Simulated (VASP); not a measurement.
## VASP 6.6.1 run: SrSnO$_{3}$

INCAR

```
NELECT = 41.9
IBRION = -1
SIGMA = 0.01
ENCUT = 520
LASPH = .TRUE.
GGA = CA
ISMEAR = 0
LREAL = .FALSE.
LCHARG = .FALSE.
NBANDS = 29
NELM = 120
EDIFF = 1E-7
LWAVE = .FALSE.
PREC = Accurate
NSW = 0
ISIF = 2
```

KPOINTS

```
KPOINTS created by Atomic Simulation Environment
0
Gamma
6 6 6
0 0 0
```

POSCAR

```
Sr Sn O
 1.0000000000000000
     4.0599181135998306   -0.0000000000000000    0.0000000000000000
    -0.0000000000000000    4.0599181135998306    0.0000000000000000
     0.0000000000000000   -0.0000000000000000    4.0599181135998306
 Sr  Sn  O
   1   1   3
Cartesian
  0.0000000000000000  0.0000000000000000 -0.0000000000000000
  2.0299590567999153  2.0299590567999153  2.0299590567999153
  2.0299590567999153  2.0299590567999153  0.0000000000000000
  2.0299590567999153 -0.0000000000000000  2.0299590567999153
  0.0000000000000000  2.0299590567999153  2.0299590567999153
```

The recommended LDA PAW datasets give the neutral cell 42 valence electrons.

Command

```
mpirun -np 1 vasp_std
```

OSZICAR

```
N       E                     dE             d eps       ncg     rms          rms(c)
DAV:   1     0.442553870998E+03    0.44255E+03   -0.20856E+04  1213   0.192E+03
DAV:   2     0.796948805944E+01   -0.43458E+03   -0.41143E+03  1323   0.504E+02
DAV:   3    -0.379445516493E+02   -0.45914E+02   -0.45318E+02  1312   0.150E+02
DAV:   4    -0.398594018235E+02   -0.19149E+01   -0.19044E+01  1686   0.298E+01
DAV:   5    -0.399183732017E+02   -0.58971E-01   -0.58903E-01  1571   0.447E+00    0.163E+01
DAV:   6    -0.355663624410E+02    0.43520E+01   -0.17189E+01  1539   0.523E+01    0.119E+01
DAV:   7    -0.355687014159E+02   -0.23390E-02   -0.15393E+00  1347   0.668E+00    0.731E+00
DAV:   8    -0.355084803305E+02    0.60221E-01   -0.36356E-01  1370   0.422E+00    0.970E-01
DAV:   9    -0.354888790422E+02    0.19601E-01   -0.92696E-02  1627   0.290E+00    0.231E-01
DAV:  10    -0.354893517947E+02   -0.47275E-03   -0.58708E-03  1446   0.517E-01    0.864E-02
DAV:  11    -0.354893769811E+02   -0.25186E-04   -0.21852E-04  1850   0.120E-01    0.412E-02
DAV:  12    -0.354893753612E+02    0.16200E-05   -0.12754E-05  1720   0.279E-02    0.124E-02
DAV:  13    -0.354893731072E+02    0.22540E-05   -0.10544E-05  1669   0.273E-02    0.313E-03
DAV:  14    -0.354893731977E+02   -0.90449E-07   -0.70396E-07  1547   0.645E-03
   1 F= -.35489373E+02 E0= -.35489305E+02  d E =-.136980E-03
```

From OUTCAR

```
k-points           NKPTS =     20   k-points in BZ     NKDIM =     20   number of bands    NBANDS=     29

   NELECT =      41.9000    total number of electrons

   dimension x,y,z NGX =    30 NGY =   30 NGZ =   30
   dimension x,y,z NGXF=    60 NGYF=   60 NGZF=   60

  energy-cutoff  :      520.00
  volume of cell :       66.92
      direct lattice vectors                 reciprocal lattice vectors
     4.059918114  0.000000000  0.000000000     0.246310387  0.000000000  0.000000000
     0.000000000  4.059918114  0.000000000     0.000000000  0.246310387  0.000000000
     0.000000000  0.000000000  4.059918114     0.000000000  0.000000000  0.246310387

 k-points in reciprocal lattice and weights: KPOINTS created by Atomic Simulation Env
   0.00000000  0.00000000  0.00000000       0.005
   0.16666667  0.00000000  0.00000000       0.028
   0.33333333  0.00000000  0.00000000       0.028
   0.50000000  0.00000000  0.00000000       0.014
   0.16666667  0.16666667  0.00000000       0.056
   0.33333333  0.16666667  0.00000000       0.111
   0.50000000  0.16666667  0.00000000       0.056
   0.33333333  0.33333333  0.00000000       0.056
   ...

 E-fermi :   4.1651

 k-point     1 :       0.0000    0.0000    0.0000
  band No.  band energies     occupation
      1     -28.4420      2.00000
      2     -16.2727      2.00000
      3     -16.2727      2.00000
      4     -15.2911      2.00000
      5     -15.2911      2.00000
      6     -15.2911      2.00000
      7     -13.6856      2.00000
      8     -10.5327      2.00000
      9     -10.5327      2.00000
     10     -10.5327      2.00000
     11     -10.1450      2.00000
     12     -10.1450      2.00000
     13      -0.8151      2.00000
     14      -0.8151      2.00000
     15      -0.8151      2.00000
     16       3.1334      2.00000
     17       3.1334      2.00000
     18       3.1334      2.00000
     19       3.3688      2.00000
     20       3.3688      2.00000
     21       3.3688      2.00000
     22       5.5923      0.00000
     23       9.3878      0.00000
     24       9.3878      0.00000
     25      10.0324      0.00000
     26      11.4199      0.00000
     27      11.4199      0.00000
     28      11.4199      0.00000
     29      17.3549      0.00000

 k-point     2 :       0.1667    0.0000    0.0000
  band No.  band energies     occupation
      1     -28.4384      2.00000
      2     -16.2715      2.00000
      3     -16.1920      2.00000
      4     -15.2974      2.00000
      5     -15.2974      2.00000
      6     -15.2909      2.00000
      7     -13.6238      2.00000
      8     -10.8423      2.00000
      9     -10.5191      2.00000
     10     -10.5191      2.00000
     11     -10.1592      2.00000
     12     -10.1384      2.00000
     13      -0.7825      2.00000
     14      -0.7825      2.00000
     15      -0.7210      2.00000
     16       2.7677      2.00000
     17       2.9378      2.00000
     18       3.0504      2.00000
     19       3.0504      2.00000
     20       3.3021      2.00000
     21       3.3021      2.00000
     22       6.5745      0.00000
     23       9.7675      0.00000
     24       9.8056      0.00000
     25      10.5829      0.00000
     26      11.4983      0.00000
     27      11.7566      0.00000
     28      11.7566      0.00000
     29      16.8997      0.00000

 ...

  Total       -2.5772731     -2.5772731     -2.5772731     -0.0000000     -0.0000000      0.0000000
  in kB      -61.7048359    -61.7048359    -61.7048359     -0.0000000     -0.0000000      0.0000000
  external PRESSURE =     -61.7048359 kB  Pullay stress =       0.0000000 kB

 POSITION                                       TOTAL-FORCE (eV/Angst)
 -----------------------------------------------------------------------------------
      0.00000      0.00000      0.00000         0.000000      0.000000      0.000000
      2.02996      2.02996      2.02996         0.000000      0.000000      0.000000
      2.02996      2.02996      0.00000         0.000000      0.000000      0.000000
      2.02996      0.00000      2.02996         0.000000      0.000000      0.000000
      0.00000      2.02996      2.02996         0.000000      0.000000      0.000000
 -----------------------------------------------------------------------------------
    total drift:                                0.000000      0.000000     -0.000000

  FREE ENERGIE OF THE ION-ELECTRON SYSTEM (eV)
  ---------------------------------------------------
  free  energy   TOTEN  =       -35.4893731977 eV

  energy  without entropy=      -35.4892362179  energy(sigma->0) =      -35.48930471
```

It converged. Results: pressure -6.2 GPa.

The cell is charged and sits in a uniform background.

On sound settings LDA gives a gap of 1.32 eV on its mesh and a pressure of -4.1 GPa for the intended cell.

The run took about 32 s on one core of a shared host (Intel Xeon Platinum 8488C) and held 0.17 GiB at most.
